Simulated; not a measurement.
Kick test of a cell of Al3GaSb4

The structure comes from a generated guess, relaxed at this level; another structure or a mixture of phases may lie lower.

Theory: DFT PBE, scalar-relativistic, plane waves, PAW. Plane waves to 420 eV, a k mesh through Γ of 6×6×6 on the computed 8-atom cell and Gaussian smearing (0.02 eV); no spin polarisation.

The cell below (8 atoms, space group P-43m (No. 215)) is relaxed within its symmetry.

```xyz
8
Lattice="6.2248 0.0000 0.0000 0.0000 6.2248 0.0000 0.0000 0.0000 6.2248" Properties=species:S:1:pos:R:3 pbc="T T T"
Al    3.1124    0.0000    0.0000
Al    0.0000    0.0000    3.1124
Al    0.0000    3.1124    0.0000
Ga    3.1124    3.1124    3.1124
Sb    1.5556    4.6692    1.5556
Sb    1.5556    1.5556    4.6692
Sb    4.6692    4.6692    4.6692
Sb    4.6692    1.5556    1.5556
```

For the test it was strained at random (σ = 1.5 % a component), the atoms were moved at random (σ = 0.10 Å), and all was relaxed again on a coarse 2×2×2 mesh (in the run’s order of axes) with 0.10 eV smearing, with no symmetry imposed.

These runs have no spin–orbit coupling, which can matter for Sb.

Task: Is the structure stable against such a distortion?

Result: It returns, within 1 meV/atom of the unmoved cell on that mesh and with the same symmetry when read at 0.1 Å. No instability shows in this cell; modes of other wave vectors, which need another repeat, aren't tested.

Wall-clock times with 8 atoms in the input, where recorded: PBE single point, 3.6 s; PBE cell relaxation (2 runs), 32 to 64 s each. They ran on one thread of Intel Xeon Platinum 8259CL (Skylake/Cascade Lake). Launch command: `dft run input.yaml --threads 1 --pin off --max-ram 2560MiB --backend cpu --events-out ev --progress --plain --runs-dir out`. This isn't a like-for-like benchmark. The hosts were shared with other jobs. The program was a development build.
